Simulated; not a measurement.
Theory: DFT PBE, scalar-relativistic, plane waves, PAW. Cutoff 420 eV, Γ-centred meshes of about 0.25 Å⁻¹ or finer for metals and 0.3 Å⁻¹ for insulators (2π included), Gaussian smearing. No spin polarisation.

All energies are static (0 K, no zero-point motion).

Two forms of MgW were relaxed alike.

A.

```
CELL_PARAMETERS angstrom
2.71726 0.00000 0.00000
0.00000 2.71726 0.00000
0.00000 0.00000 4.63914
ATOMIC_POSITIONS crystal
Mg 0.00000 0.00000 0.00000
W 0.50000 0.50000 0.50000
```

B.

```
CELL_PARAMETERS angstrom
1.42486 0.82264 4.91690
-1.42486 0.82264 4.91690
0.00000 -1.64528 4.91690
ATOMIC_POSITIONS crystal
Mg 0.00000 0.00000 0.00000
W 0.50000 0.50000 0.50000
```

**Question.** Which form is favoured at zero pressure, and by what margin per atom?

**Answer.** A is lower, by 44 meV/atom. A has the CuAu (L1_0) type, space group P4/mmm (No. 123), 17.1 Å³/atom and no gap on its mesh; B has the CuPt (L1_1) type, space group R-3m (No. 166), 17.3 Å³/atom and no gap. Counting all near atoms (those within 1.25 times the shortest distance at each site; a plus sign parts nearer from farther groups), A has Mg 4+8, W 4+8 and B has Mg 12, W 12. Even the lower one lies +0.49 eV/atom against the reference forms of the elements (uncorrected), so neither is stable at this level. In A, Mg has 4 Mg at 2.72 Å and 8 W at 3.01 Å; around W lie 4 W at 2.72 Å and 8 Mg at 3.01 Å. In B, Mg is surrounded by 6 Mg at 2.85 Å and 6 W at 2.96 Å; W has 6 W at 2.85 Å and 6 Mg at 2.96 Å. Both come from trial cells of a structure search, whose lowest cell (Cmmm, 17.1 Å³/atom) lies 31 meV/atom below the lower of the two. The part of the Crystallography Open Database at hand lists MgW in space group No. 13, which no cell shown has.

These runs have no spin–orbit coupling, which can matter for W. With atoms moved at random, A (by 31 meV/atom) and B (by 73 meV/atom) fell into a lower structure. Some candidate types were left out of the draw beforehand, so a known form may be missing.

Run times: 3 of the runs behind this (PBE cell relaxation; inputs of 2 atoms) took 25 to 75 s of wall time each, on one thread of Intel Xeon Platinum 8488C (Sapphire Rapids). Launch command: `dft run input.yaml --threads 1 --pin off --max-ram 2560MiB --backend cpu --events-out ev --progress --plain --runs-dir out`. The hosts were shared, and the program was a development build.
